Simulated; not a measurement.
# Y/SnS2/Lu: current against voltage

Wanted: I(V) for Y/SnS2/Lu. The lower electrode is Y hcp(0001), the upper one Lu hcp(0001); the barrier is SnS2 1T layers (two layers in the relaxed core). In the first transport cell, after relaxation, the nearest pair of electrode and barrier is Y–S at 2.57 Å, along the normal, at the lower face and Lu–S at 2.52 Å, along the normal, at the upper one. All share a net of side 3.66 Å, which strains the lower electrode by +0.0 %, the upper one by +4.0 % and the barrier by -0.5 %, against typed lattice constants near PBE's. The first steps treat the bulk electrodes alone.

Main program and level: unnamed code; PBE+D3(BJ) DFT, plane waves, PAW files, in the first sound run; inputs show where later runs differ.

**1. Set-up**

The structure is hexagonal, space group P6_3/mmc (No. 194). The conventional cell has a = 3.660 Å, b = 3.660 Å, c = 5.670 Å, α = 90.00°, β = 90.00°, γ = 120.00°. Nearest to Y lie 12 Y at 3.54 to 3.66 Å.

**2. Layer spacing of the electrode, electrode Y hcp(0001)**

The electrode is held to the junction's net and relaxed along the normal; its spacing is used for the ideal lead layers.

Input file input.yaml:

```yaml
crystal:
  lattice:
    - [3.66, 0.0, 0.0]
    - [-1.83, 3.1696529779, 0.0]
    - [0.0, 0.0, 5.67]
  atoms:
    - { symbol: "Y", position: [0.0, 0.0, 0.0] }
    - { symbol: "Y", position: [0.3333333333, 0.6666666667, 0.5] }
kpoints:
  mp_grid: { grid: [12, 12, 6] }
scf:
  occupations: { method: fermi_dirac, width: 0.1 }
  max_iter: 150
hamiltonian:
  xc: pbe
  dispersion: d3bj
relax:
  f_tol: 0.01
  max_steps: 40
  cell: { fix: [a, b, angles] }
```

Started as:

```
$ dft run input.yaml --threads 4 --pin off --max-ram 16384MiB --backend cpu --events-out ev --progress --plain --runs-dir out
```

Numbers of over 12 decimals in the logs are rounded to 6 here.

The log of the run:

```text
Engine: dft, aarch64-unknown-linux-gnu
Pseudopotentials: kind: paw
Pseudopotential: Y, paw, valence charge 11, recommended cutoff 420 eV (normal), Y.paw
Functional definition: PBE
  parameter kappa = 0.804
  parameter beta = 0.066725
  exchange = pbe_x(kappa = kappa, mu = beta*pi^2/3)
  correlation = pbe_c(beta = beta)
Crystal: 2 atoms, lattice volume = 65.777 Å³
Basis set: ecut = 420 eV, 1267 PW (Γ), exchange–correlation on 50×50×80 points (8 copies of the dense FFT grid, shifted against one another)
Bands: 15, of which v1, the nominal top of the filled ones, is band 11 counted from 1 (10 counted from 0)
Symmetry: 24 space group operations
Space group: P63/mmc (ITA 194), of the structure as read, at distance tolerance 4.0e-5 Å
k-points: 76 of 864
Non-local potential: Y, projectors of the file, l = 0: 3, l = 1: 2, l = 2: 2, l = 3: 1
PAW form: soft (Blöchl's): semilocal exchange-correlation on the pseudo side does not see the compensation charge
PAW one-centre angular grid: Y, 590 points (default); XC on 64 Gauss nodes
Initial density: superposition of atomic densities (neutral atoms: chi_scale 0, normalization atom), corrected by the library's trained network
Initial wavefunctions: pseudopotential atomic-orbital guess
Functional: x = pbe(κ = 0.804, μ = 0.219515), c = pbe(β = 0.066725)
SCF iter   1: F=—  HF=-7698.068058 eV  |F-HF|=—  |Δ(HF+E_count)|=         —  Δρ=1.59e-3  dr2=1.33e-3  ethr=1.77e-3  ⟨swp⟩=4.4  Hψ=4992  notcnv=0
preconditioner: auto → Kerker (q_TF=auto, 2.273 Å⁻¹)  [metal: Δε(μ)=0.020 eV  Ē_g=2.540 eV  σ=0.100 eV  W_gap=0.05  n_scr=22 (ndim 8)  ℏωp=11.2 eV  f_vac=0.000  D(μ)=3.70/eV (n_scr^D=34)]
SCF iter   2: F=—  HF=-7698.068475 eV  |F-HF|=—  |Δ(HF+E_count)|=   4.17e-4  Δρ=1.04e-3  dr2=5.49e-4  ethr=6.06e-6  ⟨swp⟩=2.2  Hψ=2586  notcnv=0
SCF iter   3: F=—  HF=-7698.068835 eV  |F-HF|=—  |Δ(HF+E_count)|=   3.60e-4  Δρ=2.38e-4  dr2=4.95e-5  ethr=2.50e-6  ⟨swp⟩=2.3  Hψ=1489  notcnv=0
SCF iter   4: F=—  HF=-7698.068819 eV  |F-HF|=—  |Δ(HF+E_count)|=   1.58e-5  Δρ=1.38e-4  dr2=8.59e-6  ethr=2.25e-7  ⟨swp⟩=2.6  Hψ=1776  notcnv=0
iter 5 did not close the SCF: its close was put off for the readings that it lacked (scf_convergence_deferred on its scf_iter line)
SCF iter   5: F=-7698.068819 eV  HF=-7698.068819 eV  |F-HF|=3.33e-8  |Δ(HF+E_count)|=   2.16e-8  Δρ=1.13e-5  dr2=4.10e-8  ethr=3.91e-8  ⟨swp⟩=2.0  Hψ=1846  notcnv=0
SCF iter   6: F=-7698.068819 eV  HF=-7698.068819 eV  |F-HF|=4.06e-9  |Δ(HF+E_count)|=   3.90e-8  Δρ=3.63e-6  dr2=6.60e-9  ethr=1.86e-10  ⟨swp⟩=1.8  Hψ=3870  notcnv=0
SCF 1 converged in 6 iterations: F = -7698.068819 eV  dr2 = 6.60e-9
  greatest PAW one-centre occupation: 0.994 electrons in one spin orbital (limit 2), on the Y atom at site 1 (counted from 0), in its partial waves of l = 0
relax step   1: F+E_penalty+E_count = -7698.06881947 eV  Δ(F+E_penalty+E_count) = +0.000e0 eV  max|allowed force component| = 4.626e-18 eV/Å  Δτ_max = 0.0000 Å  P = -1.616 GPa  Ω = 65.777 Å³  fix = [a, b, alpha, beta, gamma]  reactions: a -1.751, b -1.751 GPa  (6 SCF iters, dr2 threshold 1.00e-7 eV, accepted)
Crystal: 2 atoms, lattice volume = 64.817 Å³
Initial density: handed on by an earlier stage of this run
Initial wavefunctions: those handed on with the density
iter 1 solved again at ethr=3.16e-7 eV; its pass at ethr=3.10e-3 eV (dr2=6.95e-5 eV) is discarded
SCF iter   1: F=—  HF=-7698.073542 eV  |F-HF|=—  |Δ(HF+E_count)|=         —  Δρ=4.26e-4  dr2=6.40e-5  ethr=3.16e-7  ⟨swp⟩=2.9  Hψ=8429  notcnv=0
preconditioner: auto → Kerker (q_TF=auto, 2.279 Å⁻¹)  [metal: Δε(μ)=0.021 eV  Ē_g=2.568 eV  σ=0.100 eV  W_gap=0.05  n_scr=10 (ndim 8)  ℏωp=11.3 eV  f_vac=0.000  D(μ)=3.55/eV (n_scr^D=34)]
SCF iter   2: F=—  HF=-7698.073552 eV  |F-HF|=—  |Δ(HF+E_count)|=   1.00e-5  Δρ=2.55e-4  dr2=2.39e-5  ethr=2.91e-7  ⟨swp⟩=1.0  Hψ=1140  notcnv=0
SCF iter   3: F=—  HF=-7698.073560 eV  |F-HF|=—  |Δ(HF+E_count)|=   7.52e-6  Δρ=2.21e-5  dr2=2.42e-7  ethr=1.09e-7  ⟨swp⟩=2.5  Hψ=1741  notcnv=0
SCF iter   4: F=-7698.073560 eV  HF=-7698.073560 eV  |F-HF|=1.12e-9  |Δ(HF+E_count)|=   9.77e-8  Δρ=3.67e-6  dr2=8.34e-9  ethr=9.09e-10  ⟨swp⟩=4.0  Hψ=3643  notcnv=0
SCF 2 converged in 4 iterations: F = -7698.073560 eV  dr2 = 8.34e-9
relax step   2: F+E_penalty+E_count = -7698.07356002 eV  Δ(F+E_penalty+E_count) = -4.741e-3 eV  max|allowed force component| = 4.857e-17 eV/Å  Δτ_max = 0.0000 Å  P = -1.059 GPa  Ω = 64.817 Å³  energy of the carried Pulay correction = +2.285e-5 eV  fix = [a, b, alpha, beta, gamma]  reactions: a -1.481, b -1.481 GPa  (4 SCF iters, dr2 threshold 2.00e-7 eV, accepted)
Crystal: 2 atoms, lattice volume = 64.633 Å³
iter 1 solved again at ethr=6.52e-8 eV; its pass at ethr=3.10e-3 eV (dr2=1.43e-5 eV) is discarded
SCF iter   1: F=—  HF=-7698.073680 eV  |F-HF|=—  |Δ(HF+E_count)|=         —  Δρ=8.29e-5  dr2=2.41e-6  ethr=6.52e-8  ⟨swp⟩=3.4  Hψ=8066  notcnv=0
preconditioner: auto → Kerker (q_TF=auto, 2.280 Å⁻¹)  [metal: Δε(μ)=0.030 eV  Ē_g=2.573 eV  σ=0.100 eV  W_gap=0.07  n_scr=10 (ndim 8)  ℏωp=11.3 eV  f_vac=0.000  D(μ)=3.52/eV (n_scr^D=34)]
SCF iter   2: F=—  HF=-7698.073683 eV  |F-HF|=—  |Δ(HF+E_count)|=   2.55e-6  Δρ=4.96e-5  dr2=9.00e-7  ethr=1.09e-8  ⟨swp⟩=1.2  Hψ=1237  notcnv=0
SCF iter   3: F=-7698.073683 eV  HF=-7698.073683 eV  |F-HF|=3.05e-9  |Δ(HF+E_count)|=   3.29e-7  Δρ=4.66e-6  dr2=1.19e-8  ethr=5.27e-10  ⟨swp⟩=2.6  Hψ=4331  notcnv=0
SCF 3 converged in 3 iterations: F = -7698.073683 eV  dr2 = 1.19e-8
relax step   3: F+E_penalty+E_count = -7698.07368300 eV  Δ(F+E_penalty+E_count) = -1.230e-4 eV  max|allowed force component| = 6.939e-17 eV/Å  Δτ_max = 0.0000 Å  P = -0.949 GPa  Ω = 64.633 Å³  energy of the carried Pulay correction = +2.727e-5 eV  fix = [a, b, alpha, beta, gamma]  reactions: a -1.428, b -1.428 GPa  (3 SCF iters, dr2 threshold 1.16e-7 eV, accepted)
Initial wavefunctions: pseudopotential atomic-orbital guess (no wavefunctions were taken with the density)
iter 1 solved again at ethr=1.49e-7 eV; its pass at ethr=3.10e-3 eV (dr2=3.27e-5 eV) is discarded
SCF iter   1: F=—  HF=-7698.073652 eV  |F-HF|=—  |Δ(HF+E_count)|=         —  Δρ=8.79e-6  dr2=1.59e-8  ethr=1.49e-7  ⟨swp⟩=3.0  Hψ=8564  notcnv=0
eigensolver tolerance schedule: the retry pair's looser diagonalisation over-reported the residual by 2054.96 of it (diagonalisation noise at 0.11 of the residual, at the tolerance the schedule requests for it); recorded, not acted on — ethr = c·dr2/N_el stays at c = 1.0e-1
SCF iter   2: F=—  HF=-7698.073655 eV  |F-HF|=—  |Δ(HF+E_count)|=   2.91e-6  Δρ=4.88e-6  dr2=6.39e-9  ethr=7.23e-11  ⟨swp⟩=2.0  Hψ=2005  notcnv=0
SCF iter   3: F=—  HF=-7698.073655 eV  |F-HF|=—  |Δ(HF+E_count)|=   4.03e-9  Δρ=7.75e-7  dr2=2.08e-10  ethr=2.91e-11  ⟨swp⟩=3.0  Hψ=2053  notcnv=0
SCF iter   4: F=-7698.073655 eV  HF=-7698.073655 eV  |F-HF|=3.64e-12  |Δ(HF+E_count)|=  2.91e-11  Δρ=1.59e-7  dr2=1.23e-11  ethr=1.00e-12  ⟨swp⟩=3.5  Hψ=5167  notcnv=0
SCF 4 converged in 4 iterations: F = -7698.073655 eV  dr2 = 1.23e-11
relax step   4: F+E_penalty+E_count = -7698.07365469 eV  Δ(F+E_penalty+E_count) = +2.831e-5 eV  max|allowed force component| = 7.401e-17 eV/Å  Δτ_max = 0.0000 Å  P = -0.949 GPa  Ω = 64.633 Å³  fix = [a, b, alpha, beta, gamma]  reactions: a -1.428, b -1.428 GPa  stress off target by 8.51e-3 GPa on what of the cell is left free  SCF on the basis re-selected at this cell (its energy is not comparable with the rows above)  (4 SCF iters)
basis re-selected at this cell: Δ(F+E_penalty+E_count) = +2.831e-5 eV, ΔP = +0.000 GPa vs the last step (what re-selecting the basis moved, of the pressure what is left beyond the Pulay correction that the steps carried, after the strain that the cell walked since its last selection, with what the two solves' SCF thresholds leave and, on support functions, any second-order correction that the steps lacked; it is no m [...]
SCF converged after 4 iterations
Free energy (F): -7698.073655 eV
Harris-Foulkes:  -7698.073655 eV  (|F-HF|=3.64e-12)
Internal energy: -7697.958857 eV  (E = F + TS)
E sigma→0 (E₀):  -7698.016256 eV
Entropy (-TS):   -0.114798 eV (-57.399 meV/atom)
Fermi energy:    9.505066 eV
--- Per-component energies (eV) ---
  E_band       = -239.128224
  E_kinetic    = 609.569280
  E_local      = -1218.061802  (includes V_loc(G=0)·N_el)
  E_nonlocal   = 100.337604
  E_hartree    = 386.447790
  E_xc         = -346.008754
  E_vxc        = -397.259272  (∫ρ·V_xc dr)
  E_paw        = -5650.760904  (= ΣΔE_a)
  E_vpaw       = -106.609558  (= ΣTr[D̂ρ^β])
  E_aug_tail   = 0.000006  (compensation charges beyond the density's cutoff)
  E_ewald      = -1578.800572
  E_disp       = -0.681505  (pairwise vdW)
  E_smearing   = -0.114798  (= −TS)
  E_closure    = 0.000000  (closes the sum)
  Σ components = -7698.073655   (vs F -7698.073655, Δ=0.00e0)
--- Forces (eV/Å), atoms counted from 1 ---
  atom   1  Y     -0.00000000    -0.00000000    -0.00000000
  atom   2  Y     -0.00000000     0.00000000     0.00000000
  max |Σ_I F_I| component: 2.78e-17 eV/Å
--- Stress (GPa, compression-positive) ---
       -1.427556      -0.000000       0.000000
       -0.000000      -1.427556      -0.000000
        0.000000      -0.000000       0.008514
  P = ⅓ Tr σ = -0.9489 GPa (-9.489 kbar)
--- Relaxed structure (3 steps of the walk, 3 accepted, 1 SCFs on fresh bases) ---
  F+E_penalty+E_count = -7698.07365469 eV   max|allowed force component| = 7.401e-17 eV/Å   (the final SCF, on the basis selected at the relaxed cell)
  cell:  # Å, volume = 64.6335 Å³
    - [3.660000, 0, 0.0]
    - [-1.830000, 3.169653, 0.0]
    - [0.0, 0.0, 5.571405]
  atoms:
    - { symbol: Y, position: [9.25185853962003e-18, -5.088522196306339e-17, 0.0] }
    - { symbol: Y, position: [0.333333, 0.666667, 0.500000] }
```

The job ended after 4 s (4 threads of Arm Neoverse V1, shared host; peak memory 0.39 GiB).

Relaxation path:

```tsv
step	energy less that of the first step (eV)	largest force component (eV/Å)	pressure (GPa)	volume (Å³)
1	0.0000	0.0000	-1.62	65.78
2	-0.0047	0.0000	-1.06	64.82
3	-0.0049	0.0000	-0.95	64.63
4*	-0.0048	0.0000	-0.95	64.63
```

Relaxation steps marked * repeat the geometry before them on a plane-wave basis chosen anew for their cell, so energy and pressure can jump there.

The run keeps the 24 symmetry operations that it works with, so distortions that break them were not tested.

```tsv
conventional cell, symmetrised	before	after	change
a (Å)	3.660	3.660	+0.0 %
b (Å)	3.660	3.660	+0.0 %
c (Å)	5.670	5.571	-1.7 %
volume (Å³/atom)	32.89	32.32	-1.7 %
```

The relaxed structure:

```xyz
2
Lattice="3.6600 0.0000 0.0000 -1.8300 3.1697 0.0000 0.0000 0.0000 5.5714" Properties=species:S:1:pos:R:3 pbc="T T T"
Y     0.0000    0.0000    0.0000
Y     0.0000    2.1131    2.7857
```

Numbers from this step:

```yaml
free_energy: -7698.0737 eV
fermi_energy: 9.505 eV
pressure: -0.9489 GPa
```

The cell shrank by 1.7 % in volume.

**3. Layer spacing of the electrode, electrode Lu hcp(0001)**

System of this step: Lu. It takes space group P6_3/mmc (No. 194, hexagonal). Conventional cell: a = 3.660 Å, b = 3.660 Å, c = 5.318 Å, α = 90.00°, β = 90.00°, γ = 120.00°. Nearest to Lu lie 12 Lu at 3.40 to 3.66 Å.

The electrode is held to the junction's net and relaxed along the normal; its spacing is used for the ideal lead layers.

input.yaml, the sections that differ from step 2:

```yaml
crystal:
  lattice:
    - [3.66, 0.0, 0.0]
    - [-1.83, 3.1696529779, 0.0]
    - [0.0, 0.0, 5.3177102273]
  atoms:
    - { symbol: Lu, position: [0.0, 0.0, 0.0] }
    - { symbol: Lu, position: [0.3333333333, 0.6666666667, 0.5] }
# kpoints, scf, hamiltonian, relax: as in step 2
```

The log of the run:

```text
band count auto-derived: 31 (N_el = 50.0; filled up to band 25; 30 by the electrons, moments and atoms)
[...]
Crystal: 2 atoms, lattice volume = 61.690 Å³
Basis set: ecut = 420 eV, 1193 PW (Γ), exchange–correlation on 50×50×72 points (8 copies of the dense FFT grid, shifted against one another)
Bands: 31, of which v1, the nominal top of the filled ones, is band 25 counted from 1 (24 counted from 0)
Symmetry: 24 space group operations
[...]
k-points: 76 of 864
[...]
SCF iter   1: F=—  HF=-29465.507601 eV  |F-HF|=—  |Δ(HF+E_count)|=         —  Δρ=1.78e-3  dr2=1.14e-3  ethr=1.77e-3  ⟨swp⟩=5.2  Hψ=10017  notcnv=0
[...]
SCF iter   9: F=-29465.500274 eV  HF=-29465.500274 eV  |F-HF|=5.09e-11  |Δ(HF+E_count)|=   4.90e-8  Δρ=6.49e-7  dr2=8.67e-11  ethr=1.25e-11  ⟨swp⟩=5.9  Hψ=11069  notcnv=0
SCF 1 converged in 9 iterations: F = -29465.500274 eV  dr2 = 8.67e-11
[...]
relax step   1: F+E_penalty+E_count = -29465.50027392 eV  Δ(F+E_penalty+E_count) = +0.000e0 eV  max|allowed force component| = 6.708e-17 eV/Å  Δτ_max = 0.0000 Å  P = -4.050 GPa  Ω = 61.690 Å³  fix = [a, b, alpha, beta, gamma]  reactions: a -5.671, b -5.671 GPa  (9 SCF iters, dr2 threshold 1.00e-7 eV, accepted)
Crystal: 2 atoms, lattice volume = 61.148 Å³
[...]
SCF iter   5: F=-29465.501854 eV  HF=-29465.501854 eV  |F-HF|=3.19e-8  |Δ(HF+E_count)|=   4.76e-8  Δρ=1.52e-5  dr2=9.35e-8  ethr=4.00e-10  ⟨swp⟩=5.8  Hψ=14391  notcnv=0
SCF 2 converged in 5 iterations: F = -29465.501854 eV  dr2 = 9.35e-8
relax step   2: F+E_penalty+E_count = -29465.50185369 eV  Δ(F+E_penalty+E_count) = -1.580e-3 eV  max|allowed force component| = 7.401e-17 eV/Å  Δτ_max = 0.0000 Å  P = -3.722 GPa  Ω = 61.148 Å³  energy of the carried Pulay correction = +1.372e-4 eV  fix = [a, b, alpha, beta, gamma]  reactions: a -5.562, b -5.562 GPa  (5 SCF iters, dr2 threshold 2.00e-7 eV, accepted)
[...]
SCF iter   7: F=-29465.501720 eV  HF=-29465.501720 eV  |F-HF|=7.28e-12  |Δ(HF+E_count)|=  2.18e-11  Δρ=5.76e-8  dr2=8.37e-13  ethr=1.00e-12  ⟨swp⟩=8.3  Hψ=15963  notcnv=0
SCF 3 converged in 7 iterations: F = -29465.501720 eV  dr2 = 8.37e-13
relax step   3: F+E_penalty+E_count = -29465.50171974 eV  Δ(F+E_penalty+E_count) = +1.340e-4 eV  max|allowed force component| = 6.014e-17 eV/Å  Δτ_max = 0.0000 Å  P = -3.724 GPa  Ω = 61.148 Å³  fix = [a, b, alpha, beta, gamma]  reactions: a -5.563, b -5.563 GPa  stress off target by 4.51e-2 GPa on what of the cell is left free  SCF on the basis re-selected at this cell (its energy is not comparable with the rows above)  (7 SCF iters)
[...]
SCF converged after 7 iterations
Free energy (F): -29465.501720 eV
[...]
Internal energy: -29465.395116 eV  (E = F + TS)
E sigma→0 (E₀):  -29465.448418 eV
Entropy (-TS):   -0.106604 eV (-53.302 meV/atom)
Fermi energy:    12.941626 eV
[...]
--- Stress (GPa, compression-positive) ---
       -5.563088      -0.000000       0.000000
       -0.000000      -5.563088       0.000000
        0.000000       0.000000      -0.045132
  P = ⅓ Tr σ = -3.7238 GPa (-37.238 kbar)
--- Relaxed structure (2 steps of the walk, 2 accepted, 1 SCFs on fresh bases) ---
[...]
cell:  # Å, volume = 61.1484 Å³
    - [3.660000, 0, 0.0]
    - [-1.830000, 3.169653, 0.0]
    - [0.0, 0.0, 5.270994]
  atoms:
    - { symbol: Lu, position: [9.251858539620032e-18, -5.0885221963063393e-17, 0.0] }
    - { symbol: Lu, position: [0.333333, 0.666667, 0.5] }
```

The job ended after 7.2 s (4 threads; peak memory 0.44 GiB; 27 s of CPU time).

Relaxation path:

```tsv
step	energy less that of the first step (eV)	largest force component (eV/Å)	pressure (GPa)	volume (Å³)
1	0.0000	0.0000	-4.05	61.69
2	-0.0016	0.0000	-3.72	61.15
3*	-0.0014	0.0000	-3.72	61.15
```

Relaxation steps marked * repeat the geometry before them on a plane-wave basis chosen anew for their cell, so energy and pressure can jump there.

Forces are held to the 24 operations that the run works with; a distortion that breaks them can't arise in this run.

```tsv
conventional cell, symmetrised	before	after	change
a (Å)	3.660	3.660	+0.0 %
b (Å)	3.660	3.660	+0.0 %
c (Å)	5.318	5.271	-0.9 %
volume (Å³/atom)	30.85	30.57	-0.9 %
```

The relaxed structure:

```cif
data_structure
_symmetry_space_group_name_H-M 'P 1'
_symmetry_Int_Tables_number 1
_cell_length_a 3.6600
_cell_length_b 3.6600
_cell_length_c 5.2710
_cell_angle_alpha 90.000
_cell_angle_beta 90.000
_cell_angle_gamma 120.000
_cell_volume 61.15
loop_
_atom_site_label
_atom_site_type_symbol
_atom_site_fract_x
_atom_site_fract_y
_atom_site_fract_z
_atom_site_occupancy
Lu1 Lu 0.00000 0.00000 0.00000 1
Lu2 Lu 0.33333 0.66667 0.50000 1
```

Numbers from this step:

| Property | Result |
| --- | --- |
| free energy | -29465.5017 eV |
| Fermi energy | 12.94 eV |
| pressure | -3.724 GPa |

[end of part 1 of 4]

[Logs are printed without paths, hosts, clocks, repeated set-up lines and the standing remarks that a program may print on its own settings, such as how far it seeks lower states.]

[Hosts, paths, dates, database ids (printed as entryN), source tags and the programs' standing remarks are cut or masked in the printed files.]
